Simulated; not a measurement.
Method: DFT PBE, scalar-relativistic, plane waves, PAW. Settings: cutoff 420 eV, Γ-centred meshes spaced at most about 0.3 Å⁻¹, and about 0.25 Å⁻¹ or finer for metals (2π included), Gaussian smearing. No spin polarisation.

Each guess is relaxed in cell and atoms at zero pressure, on a coarse mesh first where it starts far from rest and then on a converged one. The steps can't lower the symmetry of the start, but it can rise. Energies are static (0 K, no zero-point motion).

Two unrelaxed guesses for Ge5S:

A.

```
CELL_PARAMETERS angstrom
0.00000 3.92214 3.92214
3.92214 0.00000 3.92214
3.92214 3.92214 0.00000
ATOMIC_POSITIONS crystal
Ge 0.12500 0.62500 0.62500
Ge 0.62500 0.62500 0.62500
Ge 0.62500 0.12500 0.62500
Ge 0.62500 0.62500 0.12500
Ge 0.25000 0.25000 0.25000
S 0.00000 0.00000 0.00000
```

B.

```
CELL_PARAMETERS angstrom
-2.98381 2.98381 3.29385
2.98381 -2.98381 3.29385
2.98381 2.98381 -3.29385
ATOMIC_POSITIONS crystal
Ge 0.50000 0.50000 0.50000
Ge 0.00000 0.00000 0.50000
Ge 0.50000 0.00000 0.00000
Ge 0.00000 0.50000 0.00000
Ge 0.50000 0.50000 0.00000
S 0.00000 0.00000 0.00000
```

**Question.** Where do they end, and which end is lower?

**Answer.** B ends lower, by 176 meV/atom. A: F-43m at 20.1 Å³/atom → F-43m at 19.9 Å³/atom; B: I4/mmm at 19.6 Å³/atom → I4/mmm at 21.6 Å³/atom. Counting Ge atoms around S (those within 1.25 times the shortest such distance or 1.15 times the sum of covalent radii, 1.27 where that leaves under three; the shortest distance is added where it exceeds 1.18 times the sum of covalent radii), the end of A has S 16 from 3.2 Å and the end of B has S 8 from 2.8 Å. End of A. Conventional cell: a = 7.822 Å. Around Ge on a site of symmetry 3m lie 6 Ge at 2.76–2.77 Å, 3 S at 3.24 Å and 3 Ge at 3.24 Å; around Ge on a site of symmetry -43m lie 12 Ge at 3.24 Å and 4 S at 3.39 Å; S has 16 Ge at 3.24–3.39 Å (long against covalent radii, as for large ions). End of B. Conventional cell: a = 5.762 Å, c = 7.793 Å. Around Ge on a site of symmetry 2/m lie 2 S at 2.82 Å and 6 Ge at 2.82–2.88 Å; around Ge on a site of symmetry 4/mmm lie 8 Ge at 2.82 Å; S is surrounded by 8 Ge at 2.82 Å.

Ends held by symmetry can be saddle points. Neither end is the lowest form computed: that has space group P-6m2 (No. 187) and lies 44 meV/atom below the better end. Even the lowest of the cells shown lies +0.29 eV/atom against the elements. Some candidate types were left out of the draw beforehand, so a known form may be missing.
